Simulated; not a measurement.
Theory: DFT PBE, scalar-relativistic, plane waves, PAW. Settings: cutoff 420 eV, Γ-centred meshes spaced at most about 0.3 Å⁻¹, and about 0.25 Å⁻¹ or finer for metals (2π included), Gaussian smearing. No spin polarisation in the final relaxations.

Temperature and zero-point effects are left out. All come from trial cells, and lower structures may exist.

Question: Which of these relaxed structures of LuSiN2 is the lowest in energy?
A.

Space group Fd-3m:1 (No. 227). a = 7.749 Å, b = 7.749 Å, c = 7.749 Å, α = 90.00°, β = 90.00°, γ = 90.00°
| atom | site | symmetry | x | y | z |
| --- | --- | --- | --- | --- | --- |
| Lu | 8a | -43m | 0.2500 | 0.2500 | 0.2500 |
| Si | 8b | -43m | 0.2500 | 0.7500 | 0.2500 |
| N | 16d | .-3m | 0.1250 | 0.8750 | 0.3750 |

B.

Space group P-3m1 (No. 164). a = 2.932 Å, b = 2.932 Å, c = 5.525 Å, α = 90.00°, β = 90.00°, γ = 120.00°
```tsv
atom	site	symmetry	x	y	z
Lu	1b	-3m.	0.0000	0.0000	0.5000
Si	1a	-3m.	0.0000	0.0000	0.0000
N	2d	3m.	0.6667	0.3333	0.1840
```

C.

Space group P4/mmm (No. 123). a = 3.232 Å, b = 3.232 Å, c = 4.593 Å, α = 90.00°, β = 90.00°, γ = 90.00°
```json
{"atom": "Lu", "site": "1d", "symmetry": "4/mmm", "x": "0.5000", "y": "0.5000", "z": "0.5000"}
{"atom": "Si", "site": "1a", "symmetry": "4/mmm", "x": "0.0000", "y": "0.0000", "z": "0.0000"}
{"atom": "N", "site": "1c", "symmetry": "4/mmm", "x": "0.5000", "y": "0.5000", "z": "0.0000"}
{"atom": "N", "site": "1b", "symmetry": "4/mmm", "x": "0.0000", "y": "0.0000", "z": "0.5000"}
```

D.

Space group P4/mmm (No. 123). a = 3.932 Å, b = 3.932 Å, c = 2.877 Å, α = 90.00°, β = 90.00°, γ = 90.00°
| atom | site | symmetry | x | y | z |
| --- | --- | --- | --- | --- | --- |
| Lu | 1a | 4/mmm | 0.0000 | 0.0000 | 0.0000 |
| Si | 1c | 4/mmm | 0.5000 | 0.5000 | 0.0000 |
| N | 2e | mmm. | 0.0000 | 0.5000 | 0.5000 |

Answer: B. It has space group P-3m1 (No. 164); the next, C, with Lu and Si ordered on rock salt sites, space group P4/mmm (No. 123), lies 212 meV/atom higher. Counting N atoms around Lu and Si (those within 1.25 times the shortest such distance or 1.15 times the sum of covalent radii; the shortest distance is added where it is long for a bond), the lowest has Lu 6, Si 6 and the next has Lu 6, Si 6 from 2.3 Å.

In P-3m1, P4/mmm at 12.0 Å³/atom, P4/mmm at 11.1 Å³/atom an odd number of electrons in the primitive cell allows no gap without spin; a larger cell or a magnetic state could open one. A magnetic state wasn't ruled out in cells without spin, among them P-3m1, P4/mmm at 12.0 Å³/atom, P4/mmm at 11.1 Å³/atom. Cells relaxed within their symmetry can be saddle points. Some candidate types were left out of the draw beforehand, so a known form may be missing.

Cost: 4 of the runs behind this (PBE cell relaxation; inputs of 4 to 8 atoms) needed 25 to 40 s of wall time each, on one thread of Intel Xeon 6975P-C (Granite Rapids). Launch command: `dft run input.yaml --threads 1 --pin off --max-ram 2560MiB --backend cpu --events-out ev --progress --plain --runs-dir out`. The hosts were shared, and the program was a development build.
